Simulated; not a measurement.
The calculation used DFT PBE, scalar-relativistic, plane waves, PAW. All cells share a 420 eV cutoff and Γ-centred k meshes spaced about 0.3 Å⁻¹ or finer (0.25 for metals, 2π included). No spin polarisation in the final relaxations.

These are static total energies at zero pressure. All come from trial cells, and lower structures may exist.

Question: These unrelaxed guesses for Si₃Br are each relaxed within their symmetry. Order them by the energy at which they end, lowest first.
A.

```
CELL_PARAMETERS angstrom
3.85000 0.00000 0.00000
-1.92500 3.33420 0.00000
0.00000 0.00000 14.50000
ATOMIC_POSITIONS crystal
Si 0.66667 0.33333 0.24340
Si 0.33333 0.66667 0.18970
Si 0.33333 0.66667 0.75660
Si 0.66667 0.33333 0.81030
Si 0.33333 0.66667 0.02690
Si 0.66667 0.33333 0.97310
Br 0.66667 0.33333 0.39790
Br 0.33333 0.66667 0.60210
```

B.

```
CELL_PARAMETERS angstrom
5.43000 0.00000 0.00000
0.00000 3.84000 0.00000
0.00000 0.00000 16.80000
ATOMIC_POSITIONS crystal
Si 0.62500 0.00000 0.71430
Si 0.87500 0.50000 0.71430
Si 0.37500 0.00000 0.28570
Si 0.12500 0.50000 0.28570
Si 0.62500 0.00000 0.17140
Si 0.87500 0.50000 0.17140
Si 0.12500 0.50000 0.05710
Si 0.87500 0.50000 0.94290
Si 0.37500 0.00000 0.05710
Si 0.62500 0.00000 0.94290
Si 0.37500 0.00000 0.82860
Si 0.12500 0.50000 0.82860
Br 0.38700 0.00000 0.60540
Br 0.11400 0.50000 0.60540
Br 0.61300 0.00000 0.39460
Br 0.88600 0.50000 0.39460
```

C.

```
CELL_PARAMETERS angstrom
1.92500 1.11140 14.50000
-1.92500 1.11140 14.50000
0.00000 -2.22280 14.50000
ATOMIC_POSITIONS crystal
Si 0.08110 0.08110 0.08110
Si 0.39650 0.39650 0.39650
Si 0.34230 0.34230 0.34230
Si 0.65770 0.65770 0.65770
Si 0.91890 0.91890 0.91890
Si 0.60350 0.60350 0.60350
Br 0.13260 0.13260 0.13260
Br 0.86740 0.86740 0.86740
```

Answer: C (ends in R-3m, 0 meV/atom), A (ends in P-3m1, 11 meV/atom), B (ends in Pmna, 52 meV/atom).

No dispersion correction is applied, so the spacing and binding between layers, chains or molecules are poorly described (R-3m, P-3m1, Pmna), and this can change margins and order among such cells. With atoms moved at random, R-3m, P-3m1 and Pmna came back. Some types were kept out of the candidates beforehand, so the set may lack a known form.

Timing: 6 of the runs behind this (PBE cell relaxation; inputs of 8 to 16 atoms) took 19 s to 7 min of wall time each (median 1.7 min), on one thread of Intel Xeon at 2.7 GHz. Launch command: `dft run input.yaml --threads 1 --pin off --max-ram 2560MiB --backend cpu --events-out ev --progress --plain --runs-dir out`. The hosts were shared, so the times are rough. The program was a development build.
